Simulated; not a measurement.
Computed with DFT PBE, scalar-relativistic, plane waves, PAW. All cells share a 420 eV cutoff and Γ-centred k meshes spaced about 0.3 Å⁻¹ or finer (0.25 for metals, 2π included). No spin polarisation.

These are static total energies at zero pressure.

Two relaxed structures of Ge4Bi2O:

A.

```
CELL_PARAMETERS angstrom
2.56029 -3.69681 0.00000
2.56029 3.69681 0.00000
-1.59534 0.00000 8.19623
ATOMIC_POSITIONS crystal
Ge 0.14167 0.75744 0.75847
Ge 0.24256 0.85833 0.24153
Ge 0.85833 0.24256 0.24153
Ge 0.75744 0.14167 0.75847
Bi 0.50000 0.50000 0.00000
Bi 0.50000 0.50000 0.50000
O 0.00000 0.00000 0.00000
```

B.

```
CELL_PARAMETERS angstrom
-2.27801 2.27801 7.70033
2.27801 -2.27801 7.70033
2.27801 2.27801 -7.70033
ATOMIC_POSITIONS crystal
Ge 0.50000 0.00000 0.50000
Ge 0.00000 0.50000 0.50000
Ge 0.15102 0.15102 0.00000
Ge 0.84898 0.84898 0.00000
Bi 0.35436 0.35436 0.00000
Bi 0.64564 0.64564 0.00000
O 0.00000 0.00000 0.00000
```

Question: Which would you expect to be lower, and how large is the difference?

Answer: B is lower, by 33 meV/atom. A has space group C2/m (No. 12), 22.2 Å³/atom and no gap on its mesh; B has space group I4/mmm (No. 139), 22.8 Å³/atom and no gap. The shortest distance is 2.44 Å (Ge–O) in A and 2.28 Å (Ge–O) in B. In A, Ge is surrounded by 1 O at 2.44 Å, 3 Ge at 2.70–2.84 Å and 3 Bi at 3.02–3.18 Å; Bi on its first site is surrounded by 2 O at 2.56 Å; O has 4 Ge at 2.44 Å and 2 Bi at 2.56 Å; 1 more site not described. In B, Ge on a site of symmetry mmm is surrounded by 2 O at 2.28 Å and 4 Bi at 3.20 Å; around Bi lie 9 Ge at 3.13–3.22 Å; around O lie 6 Ge at 2.28–2.33 Å; 1 more site not described. Both come from trial cells of a structure search, whose lowest cell (P3m1, 28.5 Å³/atom) lies 231 meV/atom below the lower of the two.

These runs have no spin–orbit coupling, which can matter for Bi. Cells relaxed within their symmetry can be saddle points. Some types were kept out of the candidates beforehand, so the set may lack a known form.

Timing: 3 of the runs behind this (PBE cell relaxation; inputs of 7 atoms) needed 4.8 to 13 min of wall time each, on one thread of Arm Neoverse V2. Launch command: `dft run input.yaml --threads 1 --pin off --max-ram 2560MiB --backend cpu --events-out ev --progress --plain --runs-dir out`. The hosts were shared, and the program was a development build.
